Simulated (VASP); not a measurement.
## CaC2 under changes of volume

One of the cells (22.543 Å³/atom); the others are scaled copies at fixed shape and fractional positions:

```
Ca C
1.0
     3.66374    0.00000    0.00000
     0.00000    3.66374    0.00000
     0.00000    0.00000    5.03828
Ca C
1 2
Direct
  0.00000 0.00000 0.00000
  0.50000 0.50000 0.00000
  0.00000 0.00000 0.50000
```

The cell was built by a generator and needn't be a form met in nature.

| Quantity | Value |
| --- | --- |
| Program | VASP 6.6.1 |
| Functional | PBE |
| Potentials or basis | VASP PAW PBE potentials, release 64 (Ca_sv, C) |
| Cutoff | 520 eV |
| k mesh | 7 × 7 × 6 |
| Occupations | fermi-dirac, width 0.05 eV |
| Spin | no spin polarisation |

```tsv
volume (Å³/atom)	energy over the lowest point (meV/atom)	pressure (GPa)
20.775	0.00	-1.3
21.217	4.89	-2.1
21.659	11.63	-2.7
22.543	29.97	-3.8
22.985	?	?
23.427	53.74	-4.7
```

**Question.** What does the run at 22.985 Å³/atom give?

**Answer.** Energy over the lowest point 41.25 meV/atom; pressure -4.3 GPa.

Worked out: A Birch-Murnaghan fit of order 3 (a polynomial in V^(-2/3)) to the other rows has no minimum within the range. It gives 41.25 meV/atom at 22.985 Å³/atom, against the run's 41.25, and -dE/dV = -4.3 GPa, against -4.3.

Energies are extrapolated to zero smearing.

Cost: 6 timed runs behind this (PBE equation of state; inputs of 3 atoms) needed 31 to 37 s of wall time each (median 35 s), on one MPI rank of Intel Xeon Platinum 8488C (Sapphire Rapids). Launch command: `mpirun -np 1 vasp_std > vasp.out`. The hosts were shared, so the times are rough.
